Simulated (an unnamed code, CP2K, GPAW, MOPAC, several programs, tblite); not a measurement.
**What each method gives for InGa3P4 (ordering on zincblende)**

InGa3P4 as one 8-atom ordering (P-43m) on the zincblende lattice, relaxed with r2SCAN in the unnamed code, was computed with several methods. It is cubic, P-43m (No. 215); a = 5.566 Å in the conventional setting, 21.56 Å³ an atom. Ga has 4 P at 2.38 Å; P has 3 Ga at 2.38 Å and 1 In at 2.51 Å; In has 4 P at 2.51 Å. The structure was generated, not taken from experiment, and needn't be the ground state; spin polarisation is off.

```cif
data_structure
_symmetry_space_group_name_H-M 'P 1'
_symmetry_Int_Tables_number 1
_cell_length_a 5.5665
_cell_length_b 5.5665
_cell_length_c 5.5665
_cell_angle_alpha 90.000
_cell_angle_beta 90.000
_cell_angle_gamma 90.000
_cell_volume 172.48
loop_
_atom_site_label
_atom_site_type_symbol
_atom_site_fract_x
_atom_site_fract_y
_atom_site_fract_z
_atom_site_occupancy
Ga1 Ga 0.50000 0.00000 0.00000 1
P1 P 0.76022 0.23978 0.23978 1
Ga2 Ga 0.00000 0.50000 0.00000 1
P2 P 0.23978 0.76022 0.23978 1
Ga3 Ga 0.00000 0.00000 0.50000 1
P3 P 0.23978 0.23978 0.76022 1
In1 In 0.50000 0.50000 0.50000 1
P4 P 0.76022 0.76022 0.76022 1
```

Gaps and times are for a single point on this cell; volume and bulk modulus come from each method's own relaxation or energy curve at fixed shape, which is too stiff where a cell has free coordinates or axes. Times are rough, from shared hosts (Arm Neoverse V2), and each method has its own mesh and cell size. A double dagger marks a value from a curve with shape and coordinates held. PM7 (MOPAC) and PM6 (MOPAC): levels, charges or heat of formation failed a check of plausibility, so no values are given. A star marks a curve whose lowest point is an end point. PM6 (MOPAC), PM7 (MOPAC), GFN2-xTB (tblite) treat a cluster of cells at its zone centre, which samples few k points: where these miss a band edge, the gap comes out too large for that reason alone. Gaps from k meshes are read at a limited set of points (mesh, symmetry points, PBE's band edges), so each method's own least gap may be somewhat smaller. xTB and the PM methods were fitted mostly to molecules, and can miss a solid's gap by electronvolts. Minimal bases can be far off for gaps. GLLB-SC's gap includes the derivative discontinuity. d marks a direct gap, i an indirect one (no mark: not told apart), a dash a value that wasn't computed or didn't pass its checks.

```
                          method              kind  gap (eV)  own volume (Å³/atom)  bulk modulus (GPa)  atoms computed  processor time
light PBE (260 eV, its own mesh)  light plane-wave    1.22 d                     –                   –               8           2.1 s
               GFN2-xTB (tblite)     tight binding      2.25               23.82*‡                   –              64
                     PM7 (MOPAC)    semi-empirical         –                     –                   –              64
                     PM6 (MOPAC)    semi-empirical         –                     –                   –              64
                  PBE/SZV (CP2K)       small basis    1.70 d                     –                   –               8
                             PBE         semilocal    1.20 d                 22.19                 72‡               8            17 s
                  GLLB-SC (GPAW)   model potential      2.07                     –                   –               8
                          r2SCAN         semilocal    1.60 d                 21.56                 82‡               8            34 s
                 PBE/DZVP (CP2K)       small basis    1.18 d                     –                   –               8
```

Against r2SCAN (1.60 eV) the nearest gap at the points sampled is that of PBE/SZV (CP2K) (+0.10 eV) and the farthest that of GFN2-xTB (tblite) (+0.64 eV). r2SCAN is only a yardstick of convenience: semilocal gaps usually lie below measured ones, which GLLB-SC and hybrids aim to mend.

Volumes against r2SCAN's: PBE +2.9 %.

Runs without a result: GFN1-xTB (tblite) (single point).

Spin-orbit coupling is left out.
